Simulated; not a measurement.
## RuS2 (Pa-3):Mo_Ru, thermodynamic levels from a 24-atom cell

Wanted: the transition levels of a substitutional impurity in RuS2 (Pa-3), from a cell of 24 host atoms with 1 Ru taken out and 1 Mo put in.

Program: an electronic-structure code. Level of theory: place-levels on PBEsol runs: charge-transition levels and formation energies with image-charge correction and potential alignment at the atomic sites; PAW set soft_1. Results are calculated unless marked as measured.

Most raw output is cut from this account.

## 1. The starting structure

The cell holds 24 atoms: 7 Ru, 1 Mo and 16 S. Its edges and angles: a = 7.892 Å, b = 7.892 Å, c = 7.892 Å, α = 60.0°, β = 60.0°, γ = 60.0°. It derives from RuS2 (space group Pa-3). Nearest the centre at fractional (0.500, 0.500, 0.500): Mo8 at 0.00 Å, S14 at 2.34 Å, S12 at 2.34 Å, S19 at 2.34 Å, S9 at 2.34 Å, S24 at 2.34 Å, S21 at 2.34 Å, S10 at 3.54 Å.

Screening for the image-charge correction: ε∞ = 16.58, ε0 = 20.97, computed on the host (DFPT, PBEsol).

The cell's shortest repeat is 7.9 Å.

## 2. What was run first

Levels follow from differences of total energies between charge states, each relaxed by itself.

The atoms start from small random displacements, which break the site symmetry. Forces are taken on a 2×2×2 shifted mesh. The cell holds 1 electron more than the neutral one, with a uniform background that keeps it neutral on the whole. The electron count is odd, so at least one spin is unpaired; this run locks the moment at 1 μB.

The sampling was tested on the host first: at the k-points planned (1x1x1 Gamma-centred) its energy lies -0.224 eV an atom from the dense-mesh value, a large miss, so this sampling is coarse for the host.

One state's input; the others differ in charge, spin, start and seed, and in occupations where the table says so.

File qm1_M1.relax/input.yaml:

```yaml
crystal:
  lattice:
    - [0.0, 5.58082813, 5.58082813]
    - [5.58082813, 0.0, 5.58082813]
    - [5.58082813, 5.58082813, 0.0]
  atoms:
    - { symbol: Ru, position: [0.0, 0.5, 0.5] }
    - { symbol: Ru, position: [0.5, 0.0, 0.0] }
    - { symbol: Ru, position: [0.0, 0.0, 0.5] }
    - { symbol: Ru, position: [0.5, 0.5, 0.0] }
    - { symbol: Ru, position: [0.0, 0.5, 0.0] }
    - { symbol: Ru, position: [0.5, 0.0, 0.5] }
    - { symbol: Ru, position: [0.0, 0.0, 0.0] }
    - { symbol: Mo, position: [0.5, 0.5, 0.5], spin: 1.0 }
    - { symbol: S, position: [0.30686084, 0.57941747, 0.80686084] }
    - { symbol: S, position: [0.80686084, 0.07941747, 0.30686084] }
    - { symbol: S, position: [0.07941747, 0.30686084, 0.80686084] }
    - { symbol: S, position: [0.57941747, 0.80686084, 0.30686084] }
    - { symbol: S, position: [0.30686084, 0.80686084, 0.07941747] }
    - { symbol: S, position: [0.80686084, 0.30686084, 0.57941747] }
    - { symbol: S, position: [0.30686084, 0.30686084, 0.30686084] }
    - { symbol: S, position: [0.80686084, 0.80686084, 0.80686084] }
    - { symbol: S, position: [0.19313916, 0.19313916, 0.19313916] }
    - { symbol: S, position: [0.69313916, 0.69313916, 0.69313916] }
    - { symbol: S, position: [0.19313916, 0.69313916, 0.42058253] }
    - { symbol: S, position: [0.69313916, 0.19313916, 0.92058253] }
    - { symbol: S, position: [0.42058253, 0.19313916, 0.69313916] }
    - { symbol: S, position: [0.92058253, 0.69313916, 0.19313916] }
    - { symbol: S, position: [0.19313916, 0.92058253, 0.69313916] }
    - { symbol: S, position: [0.69313916, 0.42058253, 0.19313916] }
  host:
    repeats: [1, 1, 1]
    atoms:
      - { symbol: Ru, position: [0.0, 0.5, 0.5] }
      - { symbol: Ru, position: [0.5, 0.0, 0.0] }
      # ... 22 more atoms of the perfect host
total_charge: -1
basis:
  ecutwfc: 420
  xc_grid: 2
hamiltonian:
  xc: pbesol
  pseudopotentials: { kind: paw, paw: { folder: soft_1 }, xc_functional: pbe }
kpoints:
  mp_grid: { grid: [2, 2, 2], shift: [0.5, 0.5, 0.5] }
magnetization:
  spin_polarized: true
  initial_magnetization: 1
  spin_locking: { lock_magnetization: hard }
scf:
  occupations: { method: fixed }
  max_iter: 100
output:
  forces: true
  charged_corrections:
    epsilon: 16.58
    static_epsilon: 20.97
    defect_position: [0.5, 0.5, 0.5]
relax:
  f_tol: 0.02
  max_steps: 80
  random_displacement: { seed: 1282 }
checkpoint:
  write: "../qm1_M1.relax.run"
  compress: false
  write_wavefunctions: true
  write_every: 100000
```

The run is started by

```
> dft run input.yaml --threads 4 --pin off --max-ram 15073MiB --backend cpu --events-out ev --progress --plain --runs-dir out
```

The energy is taken again at a 3×3×3 Γ-centred mesh, on the same structure.

The run of this state that the levels use, under PBEsol:

File qm1_M1.point/input.yaml:

```yaml
crystal:
  checkpoint: "../qm1_M1.relax.run"
  host: checkpoint
total_charge: -1
basis:
  ecutwfc: 420
  xc_grid: 2
hamiltonian:
  xc: pbesol
  pseudopotentials: { kind: paw, paw: { folder: soft_1 }, xc_functional: pbe }
kpoints:
  mp_grid: { grid: [3, 3, 3] }
magnetization:
  spin_polarized: true
  initial_magnetization: 1
  spin_locking: { lock_magnetization: hard }
scf:
  occupations: { method: fermi_dirac, width: 0.01 }
  max_iter: 100
output:
  forces: true
  eigenvalues: true
  charged_corrections:
    epsilon: 16.58
    static_epsilon: 20.97
    defect_position: [0.5, 0.5, 0.5]
  eigenstates: { localisation: true }
  populations: true
  efg: {}
  band_densities: [{ bands: [v1, v1] }, { bands: [c1, c1] }]
  write_density: true
  write_potential: true
  volumetric_format: npy
checkpoint:
  read: "../qm1_M1.relax.run"
  write: "../qm1_M1.point.run"
  compress: false
  write_wavefunctions: false
  write_every: 100000
```

Relaxations under PBEsol at a 2×2×2 shifted mesh; times on 4 threads of Arm Neoverse V1, shared host:

```tsv
charge	moment (μB)	occupations	outcome	steps	largest displacement against the far atoms (Å)	time
−1	1	fixed	converged	5	0.02	77 s
0	0	fixed	converged	5	0.03	40 s
+1	1	fixed	converged	10	0.23	5.1 min
0	2	fixed	converged	9	0.07	2.9 min
```

Single points under PBEsol at a 3×3×3 Γ-centred mesh; times on 4 threads of Arm Neoverse V1, shared host:

```tsv
charge	moment (μB)	occupations	outcome	time
−1	1	fermi-dirac	converged	30 s
0	0	fermi-dirac	converged	41 s
+1	1	fermi-dirac	converged	2 min
0	2	fermi-dirac	converged	2.1 min
```

Distances (Å) from Mo8 to the nearest atoms after relaxation with PBEsol:

```tsv
charge	moment (μB)	1.	2.	3.	4.	5.	6.
−1	1	S 2.36	S 2.36	S 2.36	S 2.36	S 2.36	S 2.36
0	0	S 2.37	S 2.37	S 2.37	S 2.37	S 2.37	S 2.37
0	2	S 2.36	S 2.37	S 2.39	S 2.39	S 2.40	S 2.40
+1	1	S 2.33	S 2.34	S 2.36	S 2.40	S 2.47	S 2.48
```

## 3. Levels against the band edges, PBEsol, a 3×3×3 Γ-centred mesh

A charged cell interacts with its images and the background, and its potential has another zero than the host's. place-levels removes the first by a point-charge model, screened by the static dielectric constant since the ions have relaxed around the charge, and the second by comparing potentials at atoms far from the defect.

The host is a run of the defect-free crystal in the same cutoffs, grids and k-points, so that basis and sampling errors cancel in part in the differences. Its band edges come from a run of the primitive cell that searches the zone for them. Chemical potentials are energies per atom of Ru (hcp) and Mo (bcc), run with the same functional and cutoff.

File levels.point.yaml:

```yaml
host:
  run: host.point.run
  levels_from: { run: edges.point.run }
states: [qm1_M1.point.run, q0.point.run, qp1_M1.point.run, q0_M2.point.run]
geometry_from:
  qm1_M1.point.run: qm1_M1.relax.run
  q0.point.run: q0.relax.run
  qp1_M1.point.run: qp1_M1.relax.run
  q0_M2.point.run: q0_M2.relax.run
  host.point.run: host.relax.run
chemical_potentials:
  Ru:
    energy: -5816.549489
    dataset: "<sha256 of the dataset>"
  Mo:
    energy: -4897.504667
    dataset: "<sha256 of the dataset>"
epsilon: 16.58
static_epsilon: 20.97
vertical:
  - { from: qm1_M1.point.run, to: qm1_M1.point_neutral.run }
  - { from: qp1_M1.point.run, to: qp1_M1.point_neutral.run }
```

The run is started by

```
> dft place-levels levels.point.yaml -- --threads 4 --pin off --max-ram 15073MiB
```

Elapsed: 0.41 s, on 4 threads of Arm Neoverse V1, shared host.

Under PBEsol the gap is 0.48 eV, (+1/0) 0.20, (0/−1) 0.51 (outside the gap) eV.

Levels between the charges placed, in eV above the valence top:

```tsv
	gap (eV)	(+1/0)	(0/−1)
PBEsol	0.48	0.20	0.51
```

Corrections by state:

```tsv
charge	moment (μB)	image terms and alignment (eV)	band filling (eV)	ε used	over the lowest of its charge, as the program ranks them, band filling apart (eV)
+1	1.0	0.096	-	20.97	0.000
0	2.0	0.000	-	-	0.000
−1	1.0	0.029	-	20.97	0.000
0	0.0	0.000	-	-	0.034
```

The charged structures listed were also run neutral, and place-levels reads from each pair, by the potential or the spins, how wide the charge is by which they differ; that can be the carrier of either run.

```tsv
charge	rms radius (Å)	spread where it is widest against the cell (Å)	wide from (Å)	reading
+1	3.2	1.98	1.12	wide
−1	3.0	1.73	1.12	wide
```

The neutral runs of these pairs need not share the spin of the lowest neutral state, and very wide values only mean spread over the cell.

From the program's caveats on the states, each cut to its opening words:

- charge +1 (1 μB): it parts from the run at its places by a charge that spreads by about 2 Å along one vector (1.1 Å or more is wide), by its potential at epsilon 16.58, taken [...]
- charge +1 (1 μB), 0 (2 μB), −1 (1 μB), 0: its alignment with the host at atomic sites is doubtful: the cell is too small to show whether the defect's potential has decayed: take a larger one
- charge +1 (1 μB): its moments are held at its close (magnetization.spin_locking), by a field of 0.059 eV a Bohr magneton, and its energy and levels are of the state that this [...]
- charge −1 (1 μB): it parts from the run at its places by a charge that spreads by about 1.7 Å along one vector (1.1 Å or more is wide), by its potential at epsilon 16.58, taken [...]
- charge −1 (1 μB): its moments are held at its close (magnetization.spin_locking), by a field of 0.027 eV a Bohr magneton, and its energy and levels are of the state that this [...]

Chemical potentials of the elements' reference phases, run alike. Formation energies (elemental references), with the Fermi level at the valence top and at the conduction bottom (gap 0.48 eV):

```tsv
charge	at valence top (eV)	at conduction bottom (eV)	correction included (eV)
+1	1.58	2.06	0.10
0	1.78	1.78	0.00
−1	2.29	1.81	0.03
```

```
Fermi level (eV)  lowest formation energy (eV)
            0.00                          1.58
            0.04                          1.62
            0.09                          1.66
            0.13                          1.71
            0.17                          1.75
            0.22                          1.78
            0.26                          1.78
            0.30                          1.78
            0.35                          1.78
            0.39                          1.78
            0.43                          1.78
            0.48                          1.78
```

## 4. Effect of the sampling

The relaxations' own energies give the levels at their sampling, for comparison.

File levels.relax_mesh.yaml:

```yaml
host:
  run: host.relax.run
  levels_from: { run: edges.relax.run }
states: [qm1_M1.relax.run, q0.relax.run, qp1_M1.relax.run, q0_M2.relax.run]
chemical_potentials:
  Ru:
    energy: -5816.549489
    dataset: "<sha256 of the dataset>"
  Mo:
    energy: -4897.504667
    dataset: "<sha256 of the dataset>"
```

The run is started by

```
> dft place-levels levels.relax_mesh.yaml -- --threads 4 --pin off --max-ram 15073MiB
```

The job ended after 0.15 s (4 threads).

Levels between neighbouring charges, in eV above the valence top:

```tsv
	gap (eV)	(+1/0)	(0/−1)
a 2×2×2 shifted mesh	0.48	0.20	0.52
a 3×3×3 Γ-centred mesh	0.48	0.20	0.51
```

Going from a 2×2×2 shifted mesh to a 3×3×3 Γ-centred mesh moves the levels that carry no band-filling term by up to 0.01 eV and formation energies against the elements by up to 0.01 eV.

## 5. place-levels, PBEsol, k-mesh 1x1x1 Gamma

The energy is taken again at the zone centre alone, on the same structure.

File qm1_M1.s0/input.yaml:

```yaml
crystal:
  checkpoint: "../qm1_M1.relax.run"
  host: checkpoint
total_charge: -1
basis:
  ecutwfc: 420
  xc_grid: 2
hamiltonian:
  xc: pbesol
  pseudopotentials: { kind: paw, paw: { folder: soft_1 }, xc_functional: pbe }
kpoints:
  mp_grid: { grid: [1, 1, 1] }
magnetization:
  spin_polarized: true
  initial_magnetization: 1
  spin_locking: { lock_magnetization: hard }
scf:
  occupations: { method: fermi_dirac, width: 0.01 }
  max_iter: 100
output:
  forces: true
  eigenvalues: true
  charged_corrections:
    epsilon: 16.58
    static_epsilon: 20.97
    defect_position: [0.5, 0.5, 0.5]
checkpoint:
  read: "../qm1_M1.relax.run"
  write: "../qm1_M1.s0.run"
  compress: false
  write_wavefunctions: false
  write_every: 100000
```

Wall time 6.8 s (4 threads); peak memory 0.66 GiB.

File levels.s0.yaml:

```yaml
host:
  run: host.s0.run
  levels_from: { run: edges.s0.run }
states: [qm1_M1.s0.run, q0.s0.run, qp1_M1.s0.run, q0_M2.s0.run]
geometry_from:
  qm1_M1.s0.run: qm1_M1.relax.run
  q0.s0.run: q0.relax.run
  qp1_M1.s0.run: qp1_M1.relax.run
  q0_M2.s0.run: q0_M2.relax.run
  host.s0.run: host.relax.run
chemical_potentials:
  Ru:
    energy: -5816.549489
    dataset: "<sha256 of the dataset>"
  Mo:
    energy: -4897.504667
    dataset: "<sha256 of the dataset>"
```

The run is started by

```
> dft place-levels levels.s0.yaml -- --threads 4 --pin off --max-ram 15073MiB
```

It took 0.26 s on 4 threads.

Under PBEsol the gap is 0.48 eV, (+1/0) -0.31 (outside the gap), (0/−1) 0.46 eV.

## 6. Levels against the band edges, PBEsol, k-mesh 1x1x1 quarter point

The energy is taken again at one point at (¼, ¼, ¼), on the same structure.

qm1_M1.s1/input.yaml, as its differences from qm1_M1.s0/input.yaml of step 5:

```diff
@@ -11,3 +11,3 @@
 kpoints:
-  mp_grid: { grid: [1, 1, 1] }
+  mp_grid: { grid: [1, 1, 1], shift: [0.25, 0.25, 0.25] }
 magnetization:
@@ -28,3 +28,3 @@
   read: "../qm1_M1.relax.run"
-  write: "../qm1_M1.s0.run"
+  write: "../qm1_M1.s1.run"
   compress: false
```

The job ended after 6.1 s (4 threads; peak memory 0.8 GiB; 19 s of CPU time).

File levels.s1.yaml:

```yaml
host:
  run: host.s1.run
  levels_from: { run: edges.s1.run }
states: [qm1_M1.s1.run, q0.s1.run, qp1_M1.s1.run, q0_M2.s1.run]
geometry_from:
  qm1_M1.s1.run: qm1_M1.relax.run
  q0.s1.run: q0.relax.run
  qp1_M1.s1.run: qp1_M1.relax.run
  q0_M2.s1.run: q0_M2.relax.run
  host.s1.run: host.relax.run
chemical_potentials:
  Ru:
    energy: -5816.549489
    dataset: "<sha256 of the dataset>"
  Mo:
    energy: -4897.504667
    dataset: "<sha256 of the dataset>"
```

The run is started by

```
> dft place-levels levels.s1.yaml -- --threads 4 --pin off --max-ram 15073MiB
```

Elapsed: 0.24 s, on 4 threads.

Under PBEsol the gap is 0.48 eV, (+1/0) -0.02 (outside the gap), (0/−1) 0.45 eV; the stage before (PBEsol, at other k-points) gave a gap of 0.48 eV and levels within 0.29 eV of these.

[end of part 1 of 2]

[Logs are printed without paths, hosts, clocks, repeated set-up lines and the standing remarks that a program may print on its own settings, such as how far it seeks lower states.]

[Hosts, paths, dates, database ids (printed as entryN), source tags and the programs' standing remarks are cut or masked in the printed files.]

[Where a table of states has a column of steps, it counts the stored structures, which are thinned; the runs took as many ionic steps or more.]

[A defect's name tells the site on which it was built; relaxed atoms can leave that site.]

[For some hosts the program warned that the k-mesh of the response run may be too coarse for force constants and the static dielectric constant; such warnings are not shown here.]
